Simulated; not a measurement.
Free-standing sheet of SiSeS (a trial structure of the 1T type):

```
Si S Se
1.0
     3.37494    0.00000    0.00000
    -1.68747    2.92278    0.00000
     0.00000    0.00000   32.00000
Si S Se
1 1 1
Direct
  0.00000 0.00000 0.50160
  0.33333 0.66667 0.54233
  0.66667 0.33333 0.45607
```

The calculation used an electronic-structure code, DFT PBE+D3(BJ), scalar-relativistic, plane waves, PAW. Plane waves to 420 eV, a k mesh through Γ of 9×9×1 on the computed 3-atom cell and Gaussian smearing (0.02 eV); no spin polarisation. No periodic images along c.

Without a field its gap is 0.73 eV.

Problem. An external electric field is applied along +c with the atoms held. How do the gap, the energy and the largest force respond?

Solution.
```tsv
field (V/Å)	gap	ΔE (meV/cell)	largest force (eV/Å)
-0.20	0.72 eV	-8.9	0.054
+0.10	0.73 eV	0.5	0.027
+0.20	0.74 eV	-1.7	0.054
+0.35	0.74 eV	-9.8	0.094
```

Wall-clock times with 3 atoms in the input: PBE+D3(BJ) single point (4 runs), 15 to 16 s each; PBE+D3(BJ) cell relaxation, 21 s. They ran on one thread (processor not recorded). This isn't a like-for-like benchmark. The program was a development build.
